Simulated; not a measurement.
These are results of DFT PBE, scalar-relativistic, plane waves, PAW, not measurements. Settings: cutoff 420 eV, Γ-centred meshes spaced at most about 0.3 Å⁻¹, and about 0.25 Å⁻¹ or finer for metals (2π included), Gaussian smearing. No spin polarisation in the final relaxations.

These are static total energies at zero pressure. All come from trial cells, and lower structures may exist.

Problem. Order these relaxed structures of In2SbAs by energy, lowest first, with the energy over the lowest of them.
A. Space group Pmm2 (No. 25), orthorhombic, a = 5.717 Å, b = 5.896 Å, c = 3.092 Å. In on its first site has 2 Sb at 3.05 Å and 6 In at 3.09–3.28 Å; In on its second site is surrounded by 2 As at 2.98 Å and 6 In at 3.09–3.28 Å; Sb is surrounded by 2 As at 2.89 Å, 2 In at 3.05 Å and 2 Sb at 3.09 Å; As is surrounded by 2 Sb at 2.89 Å, 2 In at 2.98 Å and 2 As at 3.09 Å.
B. Space group Amm2 (No. 38), orthorhombic, a = 2.971 Å, b = 11.162 Å, c = 6.529 Å. Around In lie 1 As at 2.94 Å, 2 In at 2.97 Å, 2 Sb at 3.26–3.34 Å, 2 In at 3.32 Å and 1 As at 3.53 Å; Sb has 1 As at 2.76 Å, 2 Sb at 2.97 Å and 4 In at 3.26–3.34 Å; around As lie 1 Sb at 2.76 Å, 2 In at 2.94 Å, 2 As at 2.97 Å and 2 In at 3.53 Å.
C. Space group Pmm2 (No. 25), orthorhombic, a = 5.508 Å, b = 5.780 Å, c = 3.259 Å. In on its first site has 2 As at 2.89 Å, 2 Sb at 3.00 Å, 2 In at 3.26 Å and 2 As at 3.64 Å; In on its second site is surrounded by 2 As at 2.89 Å, 2 Sb at 3.09 Å, 2 In at 3.26 Å and 2 Sb at 3.32 Å; Sb has 4 In at 3.00–3.09 Å, 2 Sb at 3.26 Å and 2 In at 3.32 Å; As has 4 In at 2.89 Å, 2 As at 3.26 Å and 2 In at 3.64 Å.

Solution. C (0 meV/atom), A (24 meV/atom), B (49 meV/atom). Forms: C Pmm2; A Pmm2; B Amm2. Counting In or Sb atoms around As (for each partner element, those within 1.25 times its shortest distance or 1.15 times the sum of covalent radii, where it is the nearest in units of that sum or under 1.3; a plus sign parts groups by distance over the sum of covalent radii): C has As 4; A has As 4; B has As 3+2. B holds Sb–Sb chains (shortest 2.97 Å) (bonds between like non-metal atoms; other contacts aren't counted). Even the lowest lies +0.04 eV/atom against the elements.

Spin–orbit coupling, which can matter for Sb, is left out. Cells relaxed within their symmetry can be saddle points. Some candidate types were left out of the draw beforehand, so a known form may be missing.

Cost: 3 of the runs behind this (PBE cell relaxation; inputs of 4 atoms) took 8.3 to 52 min of wall time each, on one thread of Intel Xeon at 2.5 GHz (Skylake/Cascade Lake). Launch command: `dft run input.yaml --threads 1 --pin off --max-ram 2560MiB --backend cpu --events-out ev --progress --plain --runs-dir out`. The hosts were shared with other jobs. The program was a development build.
